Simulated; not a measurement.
## (110) slab of diamond Ge, 6.0 Å thick as cut, ended by Br

PAW, plane waves, no spin–orbit coupling unless named; atoms relaxed with PBEsol, the curve by HSE06. The curve holds the local part of the PAW potentials, so its shape inside matter depends on the files.

```xyz
12
Lattice="2.8378 -2.8378 0.0000 0.0000 0.0000 5.6756 -15.2168 -15.2168 0.0000" Properties=species:S:1:pos:R:3 pbc="T T T"
Ge   -5.4262   -5.4318    0.1660
Ge   -9.5357   -9.5445    1.6936
Ge   -8.1652   -8.1698    0.2362
Ge   -6.7850   -6.7881    1.7273
Ge   -8.3688  -11.2153    3.0050
Ge   -7.0135   -9.8560    4.5651
Ge   -5.6335   -8.4745    3.0741
Ge   -4.2595   -7.1029    4.5304
Br   -3.7893   -3.7921    0.3879
Br  -10.7266  -10.7290    0.0971
Br  -10.0096  -12.8505    3.2299
Br   -3.0761   -5.9160    2.9297
```

Planar mean of the electrostatic potential energy along the normal, from the vacuum level:

(z (Å), v (eV)): (0.00, 0.00), (0.30, 0.00), (0.75, 0.00), (1.05, 0.00), (1.34, 0.00), (1.64, 0.00), (2.09, 0.00), (2.39, 0.00), (2.69, 0.00), (2.99, -0.01), (3.44, -0.04), (3.74, -0.10), (4.03, -0.29), (4.48, -1.29), (4.78, -3.79), (5.08, -6.61), (5.38, -8.14), (5.83, -9.49), (6.13, -9.37), (6.43, -9.26), (6.72, -8.70), (7.17, -8.48), (7.47, -10.49), (7.77, -11.84), (8.07, -11.47), (8.52, -8.48), (8.82, -7.43), (9.12, -8.52), (9.56, -11.63), (9.86, -12.05), (10.16, -10.69), (10.46, -8.39), (10.91, -7.54), (11.21, -9.50), (11.51, -11.54), (11.81, -12.08), (12.25, -9.71), (12.55, -7.73), (12.85, -7.66), (13.30, -10.63), (13.60, -11.88), (13.90, -11.37), (14.20, -9.43), (14.65, -8.30), (14.94, -9.02), (15.24, -9.29), (15.54, -9.57), (15.99, -8.63), (16.29, -7.58), (16.59, -5.38), (16.89, -2.37), (17.34, -0.49), (17.63, -0.17), (17.93, -0.06), (18.38, -0.01), (18.68, -0.01), (18.98, 0.00), (19.28, 0.00), (19.73, 0.00), (20.03, 0.00), (20.32, 0.00), (20.62, 0.00), (21.07, 0.00), (21.37, 0.00)

(1) How far below the vacuum level do the top filled and the lowest empty level lie, by each functional?

Answers

(1) PBEsol: 5.55 and 5.10 eV (gap 0.45 eV, a 6×4×1 mesh); HSE06: 6.08 and 4.77 eV (gap 1.31 eV, a 4×3×1 mesh). Either level can be a surface state and not a band edge of the crystal.

Wall-clock times: PBEsol single point (2 atoms), 1.9 s; PBEsol relaxation (12 atoms), 91 s; HSE06 single point (2 runs, 2 to 12 atoms), 2.7 to 7 min each. They ran on 7 threads of Arm Neoverse V2. Each time covers all that its run computed. The hosts were shared, so the times are rough. The program was a development build.
